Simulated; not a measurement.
## Polymorphs of InGa3N4

Theory: DFT PBE, scalar-relativistic, plane waves, PAW. Settings: cutoff 420 eV, Γ-centred meshes spaced at most about 0.3 Å⁻¹, and about 0.25 Å⁻¹ or finer for metals (2π included), Gaussian smearing. No spin polarisation.

Energies over the elements count from the elements' standard structures at the same level (N₂ as a molecule), with no fitted energy shifts.

All energies are static (0 K, no zero-point motion). The comparison covers the computed candidates alone. The k mesh leaves some 4 meV/atom of noise in the energy of each metallic cell. Kohn–Sham gaps at this level usually fall short of measured ones. The zero gap of Pmmm, P4/mmm, Pm-3m may come from the functional, which often closes small gaps.

Invented guesses and database cells were relaxed alike, and ends that match in structure were merged. ΔE counts from the first row. Coordination counts N atoms around Ga and In (those within 1.25 times the shortest such distance or 1.15 times the sum of covalent radii). The ends were matched against large subsets of the Crystallography Open Database and the Materials Project, so a missing match doesn't prove that a structure is unreported.

```csv
#,reached from,type and space group,atoms,Å³/atom,coordination,ΔE (meV/atom),gap on mesh (eV),in databases
1,In and Ga ordered on zinc blende sites,P-43m (No. 215),8,12.8,"In 4, Ga 4",0,0.84,no match
2,a Materials Project cell,P3m1 (No. 156),8,12.8,"In 4, Ga 4",9,0.59,Materials Project
3,In and Ga ordered on rock salt sites,Pmmm (No. 47),8,10.6,"In 6, Ga 6",424,0.00,no match
4,In and Ga ordered on rock salt sites,P4/mmm (No. 123),8,10.7,"In 6, Ga 6",428,0.00,no match
5,In and Ga ordered on rock salt sites,Pm-3m (No. 221),8,10.7,"In 6, Ga 6",461,0.00,no match
```

The lowest: Space group P-43m (No. 215), cubic, a = 4.673 Å. In is surrounded by 4 N at 2.14 Å; Ga is surrounded by 4 N at 1.99 Å; around N lie 3 Ga at 1.99 Å and 1 In at 2.14 Å. Its energy over the elements is −0.254 eV/atom. Whether it is stable depends on the other phases of the system, which aren't compared here. It is an invented cell; the lowest one relaxed from a database has In and Ga ordered on wurtzite sites, space group P3m1 (No. 156) and lies 9 meV/atom higher.

Space group P-43m (No. 215). a = 4.673 Å, b = 4.673 Å, c = 4.673 Å, α = 90.00°, β = 90.00°, γ = 90.00°
```json
{"atom": "In", "site": "1b", "symmetry": "-43m", "x": "0.5000", "y": "0.5000", "z": "0.5000"}
{"atom": "Ga", "site": "3d", "symmetry": "-42.m", "x": "0.5000", "y": "0.0000", "z": "0.0000"}
{"atom": "N", "site": "4e", "symmetry": ".3m", "x": "0.7642", "y": "0.2358", "z": "0.7642"}
```

The second: Space group P3m1 (No. 156), trigonal, a = 3.304 Å, c = 10.831 Å. In is surrounded by 4 N at 2.10–2.20 Å; Ga on its first site is surrounded by 4 N at 1.95–2.01 Å; around Ga on its second site lie 4 N at 1.97–2.01 Å; N on its first site is surrounded by 1 Ga at 1.95 Å and 3 In at 2.10 Å; 4 more sites not described. Counting N atoms around Ga and In, the first and the second both have In 4, Ga 4. Shaken at random and relaxed again, row 1 came back. Cells without such a test can be saddle points. Some types were kept out of the candidates beforehand, so the set may lack a known form.
